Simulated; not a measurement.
# Energy ranking of ZnCd5Te6 structures

Theory: DFT PBE, scalar-relativistic, plane waves, PAW. Settings: cutoff 420 eV, Γ-centred meshes spaced at most about 0.3 Å⁻¹, and about 0.25 Å⁻¹ or finer for metals (2π included), Gaussian smearing. No spin polarisation.

Energies over the elements count from the elements' standard structures at the same level, with no fitted energy shifts.

Temperature and zero-point effects are left out. The comparison covers the computed candidates alone. Spin–orbit coupling, which can matter for Te, is left out. Kohn–Sham gaps at this level usually fall short of measured ones. The missing spin–orbit coupling can work the other way here. The reference form of Te is held partly by dispersion forces, which this level lacks.

Invented guesses were relaxed alike, and ends that match in structure were merged. ΔE counts from the first row. Coordination counts Te atoms around Cd and Zn (those within 1.25 times the shortest such distance or 1.15 times the sum of covalent radii, 1.27 where that leaves under three). The ends were matched against large subsets of the Crystallography Open Database and the Materials Project, so a missing match doesn't prove that a structure is unreported.

```
#                            reached from  type and space group  atoms  Å³/atom  coordination  ΔE (meV/atom)  gap on mesh (eV)  in databases
1  Zn and Cd ordered on zinc blende sites       P-4m2 (No. 115)     12     35.1    Zn 4, Cd 4              0              0.62      no match
2  Zn and Cd ordered on zinc blende sites        P3m1 (No. 156)     12     35.1    Zn 4, Cd 4              3              0.57      no match
3    Zn and Cd ordered on rock salt sites         Pmmm (No. 47)     12     28.0    Zn 6, Cd 6            202              0.00      no match
```

The first two are tied within the noise. The first: Space group P-4m2 (No. 115), tetragonal, a = 4.622 Å, c = 19.690 Å. Zn has 4 Te at 2.72 Å; Cd on a site of symmetry 2mm has 4 Te at 2.86 Å; Cd on a second site of symmetry 2mm is surrounded by 4 Te at 2.86 Å; Cd on a site of symmetry -4m2 is surrounded by 4 Te at 2.86 Å; Te on its first site is surrounded by 2 Zn at 2.72 Å and 2 Cd at 2.86 Å; 2 more sites not described. Its energy over the elements is −0.458 eV/atom. Whether it is stable depends on the other phases of the system, which aren't compared here. An observed structure of this formula, if there is one, may be missing.

Space group P-4m2 (No. 115). a = 4.622 Å, b = 4.622 Å, c = 19.690 Å, α = 90.00°, β = 90.00°, γ = 90.00°
```csv
atom,site,symmetry,x,y,z
Zn,1b,-4m2,0.5000,0.5000,0.0000
Cd,2e,2mm.,0.0000,0.0000,0.8413
Cd,2f,2mm.,0.5000,0.5000,0.3294
Cd,1d,-4m2,0.0000,0.0000,0.5000
Te,2g,2mm.,0.5000,0.0000,0.0730
Te,2g,2mm.,0.0000,0.5000,0.2440
Te,2g,2mm.,0.5000,0.0000,0.4147
```

The second: Space group P3m1 (No. 156), trigonal, a = 4.626 Å, c = 22.730 Å. Zn is surrounded by 4 Te at 2.68–2.78 Å; Cd on its first site is surrounded by 4 Te at 2.85–2.86 Å; Cd on its second site has 4 Te at 2.85–2.86 Å; around Te on its first site lie 4 Cd at 2.85–2.86 Å; 8 more sites not described. Counting Te atoms around Cd and Zn, the first and the second both have Zn 4, Cd 4. Cells relaxed within their symmetry can be saddle points.

```xyz
12
Lattice="4.6259 0.0000 0.0000 -2.3130 4.0062 0.0000 0.0000 0.0000 22.7301" Properties=species:S:1:pos:R:3 pbc="T T T"
Zn    0.0000    2.6708    7.5685
Cd    0.0000    0.0000    0.0741
Cd    0.0000    2.6708   18.9498
Cd    2.3130    1.3354   15.0952
Cd    0.0000    0.0000   11.2407
Cd    2.3130    1.3354    3.9326
Te    0.0000    2.6708   21.8079
Te    2.3130    1.3354   17.9533
Te    0.0000    0.0000   14.0987
Te    0.0000    2.6708   10.2479
Te    2.3130    1.3354    6.7972
Te    0.0000    0.0000    2.9322
```
